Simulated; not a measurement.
Structure: HfOSe (Janus 1T monolayer), at its r2SCAN minimum. The sheet's in-plane cell has a = 3.454 Å, b = 3.454 Å (γ = 120.0°), and its outermost atoms lie 2.52 Å apart along the normal. Around Hf lie 3 O at 2.15 Å and 3 Se at 2.64 Å; around O lie 3 Hf at 2.15 Å; around Se lie 3 Hf at 2.64 Å.

3 runs of a PAW code on this cell differ in the functional (and in the settings that go with it). Levels are in eV from each run's valence top; v1 is the last filled band, c1 the first empty one.

Run A, mean stress +0.1 N/m (compression positive):
```tsv
point	v4	v3	v2	v1	c1	c2
Γ	-6.62	-3.19	0.00	0.00	3.32	3.32
M	-5.63	-4.56	-2.77	-1.64	2.69	4.37
K	-5.99	-3.72	-3.71	-3.05	3.30	4.03
```

Run B, mean stress 0.0 N/m (compression positive):
```tsv
point	v4	v3	v2	v1	c1	c2
Γ	-5.89	-2.88	0.00	0.00	2.07	2.07
M	-4.97	-4.10	-2.53	-1.50	1.53	3.06
K	-5.32	-3.35	-3.33	-2.79	2.03	2.73
```

Run C, mean stress +1.1 N/m (compression positive):
```tsv
point	v4	v3	v2	v1	c1	c2
Γ	-5.70	-2.83	0.00	0.00	1.76	1.76
M	-4.78	-3.98	-2.45	-1.46	1.21	2.72
K	-5.16	-3.29	-3.22	-2.73	1.72	2.40
```

Q: Match the runs to PBE, r2SCAN, PBE0.

A: A is PBE0, B is r2SCAN, C is PBE. In order of the gap: PBE 1.20, r2SCAN 1.52, PBE0 2.69 eV.

(Calculated; spin-unpolarised; the phase may be known or hypothetical.)

Spin-orbit coupling is left out, which matters wherever the heavy atoms make up the band edges.

The program warns that its thresholds are loose for a hybrid's stress.

The meshes of the hybrids are coarse, so their gaps aren't converged to the digits shown.

Run times: 5 timed runs behind this (inputs of 3 atoms) needed 15 to 52 s of wall time each (median 24 s), on 2 threads of AMD EPYC 7R13 (Zen 3), plus one NVIDIA H100 GPU for 3 of the runs. For example: PBE band structure, 15 s on 2 threads; PBE0 single point, 52 s on one NVIDIA H100 GPU, with 2 threads. Each time covers all that its run computed. The hosts were shared, and the program was a development build.
